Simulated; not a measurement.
SnO2: relaxation of cell and atoms with r2SCAN

The system is SnO2.

```
Sn O
1.0
     3.02327    0.00000    0.00000
     0.00000    4.96468    0.00000
     0.00000    0.00000    5.97696
Sn O
1 2
Direct
  0.50000 0.50000 0.00000
  0.00000 0.50000 0.77572
  0.00000 0.50000 0.22428
```

The cell was built by a generator and needn't be a form met in nature.

| Item | Value |
| --- | --- |
| Program | unnamed code |
| Task | relaxation of cell and atoms |
| Functional | r2SCAN |
| Potentials or basis | built-in PAW |
| Cutoff | 500 eV (not typed: the program's choice for these potentials) |
| k mesh | 9 × 6 × 5 |
| Occupations | fermi-dirac, width 0.05 eV |
| Spin | no spin polarisation |

| Property | Result |
| --- | --- |
| Relaxed volume | 71.19 Å³/atom |
| Relaxed cell | a = 2.998 Å, b = 8.315 Å, c = 8.568 Å, α = 90.00°, β = 90.00°, γ = 90.00° |
| Space group after relaxing (to 0.05 Å) | Pmmm (No. 47) |
| Energy gained by relaxing | 34.6 meV/atom |
| Ionic steps | 33 |
| Pressure after relaxing | 0.0 GPa |
| Band gap on the k mesh | 2.59 eV, indirect (least direct gap 2.90 eV) |

Forces in eV/Å, atoms in the order of the input:
```
Sn   0.000  0.000  0.000
O    0.000  0.000 -0.002
O    0.000  0.000  0.002
```

The path:
```tsv
step	energy change (eV)	largest force (eV/Å)	volume (Å³)
1	0.0000	0.6183	89.71
2	-0.0236	0.0355	90.90
3	-0.0265	0.0253	91.95
4	-0.0303	0.0587	94.26
5	-0.0390	0.0172	101.32
6	-0.0412	0.0009	106.07
7	-0.0411	0.0042	106.53
8	-0.0497	0.0013	106.53
9	-0.0552	0.0122	112.43
10	-0.0604	0.0238	119.97
11	-0.0616	0.0064	127.03
12	-0.0614	0.0163	127.62
13	-0.0615	0.0031	127.79
14	-0.0613	0.0030	128.39
15	-0.0698	0.0007	128.39
16	-0.0736	0.0240	135.27
17	-0.0768	0.0703	144.40
18	-0.0774	0.0574	153.20
19	-0.0775	0.0021	153.40
20	-0.0847	0.0012	153.40
21	-0.0867	0.0016	158.65
22	-0.0892	0.0096	167.38
23	-0.0900	0.0189	176.79
24	-0.0885	0.0137	184.16
25	-0.0895	0.0008	181.90
26	-0.0959	0.0041	181.90
27	-0.0969	0.0002	186.38
28	-0.0977	0.0112	190.87
29	-0.0988	0.0493	201.00
30	-0.0985	0.0110	211.22
31	-0.0984	0.0376	212.99
32	-0.0985	0.0052	213.56
33	-0.1038	0.0020	213.56
```

Final structure:
```yaml
crystal:
  lattice:
    - [2.99777, 0.00000, 0.00000]
    - [0.00000, 8.31474, 0.00000]
    - [0.00000, 0.00000, 8.56792]
  atoms:
    - { symbol: Sn, position: [0.50000, 0.50000, 0.00000] }
    - { symbol: O, position: [0.00000, 0.50000, 0.84607] }
    - { symbol: O, position: [0.00000, 0.50000, 0.15393] }
```

Levels at points of the mesh, in eV from the valence-band top:
```csv
k point,band 11,band 12,band 13,band 14,band 15,band 16
"(0.00, 0.00, 0.00)",-0.97,-0.91,-0.31,2.59,4.71,6.69
"(0.00, -0.50, 0.00)",-0.97,-0.91,-0.31,2.62,4.57,7.16
```

It took 12 min on 2 threads of Arm Neoverse N1, on a shared host, peak memory 1 GiB.

Caveat: the volume moved by over 15 %; odd divisions of the mesh miss points on the zone boundary, where band edges often lie, so the gap on the mesh can be too wide; the plane-wave basis is chosen anew once the cell has moved, so the energies of steps on either side of that aren't comparable; spin-orbit coupling is left out, which moves the levels of the heavy elements; the PAW data sets come from PBE, with cores solved anew for the run's functional, which leaves a small shift of forces and pressure. A k mesh can miss the band edges.
